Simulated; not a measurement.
# LuSb: a single-point run

Wanted: a converged single-point run for LuSb, and a check of what comes out. The structure is shown as the input types it. The cell is built on a prototype (zincblende) and needn't be the phase found in nature.

Method: density functional or hybrid calculation with the settings of its input, plane waves (as first typed).

5 further runs of the same task are left out: 2 for a known fault of the program, 3 that didn't finish.

## Step 1: The system as given

The structure is cubic, space group F-43m (No. 216). The conventional cell has a = 6.804 Å, b = 6.804 Å, c = 6.804 Å, α = 90.00°, β = 90.00°, γ = 90.00°. Lu (site symmetry -43m) has 4 Sb at 2.95 Å as nearest neighbours. Sb (site symmetry -43m) has 4 Lu at 2.95 Å as nearest neighbours.

Structure file:

```
CELL_PARAMETERS angstrom
0.00000 3.40204 3.40204
3.40204 0.00000 3.40204
3.40204 3.40204 0.00000
ATOMIC_POSITIONS crystal
Lu 0.00000 0.00000 0.00000
Sb 0.25000 0.25000 0.25000
```

## Step 2: The calculation

File input.yaml:

```yaml
crystal:
  lattice:
    - [0.0, 3.4020389083, 3.4020389083]
    - [3.4020389083, 0.0, 3.4020389083]
    - [3.4020389083, 3.4020389083, 0.0]
  atoms:
    - { symbol: Lu, position: [0.0, 0.0, 0.0] }
    - { symbol: Sb, position: [0.25, 0.25, 0.25] }
kpoints:
  mp_grid: { grid: [4, 4, 4] }
hamiltonian:
  xc: pbe
scf:
  occupations: { method: fixed }
  n_extra_bands: 4
  convergence: { dr2_threshold: 0.01 }
  max_iter: 67
output:
  forces: true
  stress: true
  eigenvalues: true
```

Launch:

```bash
dft run input.yaml --threads 4 --pin off --max-ram 3686MiB --backend cpu --events-out ev --progress --plain --runs-dir out
```

What happens when this is run?

The run converged and reported no error, with warnings (force scf threshold loose, stress scf threshold loose). Its log warns: «scf.convergence.dr2_threshold = 1e-2 eV is looser than this run's default, which is 1e-7 eV or tighter. The error in the forces grows as the threshold's square root ...»

The threshold asked is loose, but the program put off the close and ended at dr2 = 4.0e-8, so little accuracy was lost here.

Run again and compare: delete scf.convergence.dr2_threshold (the default then holds).

Cost: of two timed runs behind this (inputs of 2 atoms), the shorter took 0.8 s of wall time and the longer 0.97 s, on 4 threads of Arm Neoverse V1. Of these: PBE single point, 0.97 s. The hosts were shared with other jobs. The program was a development build.
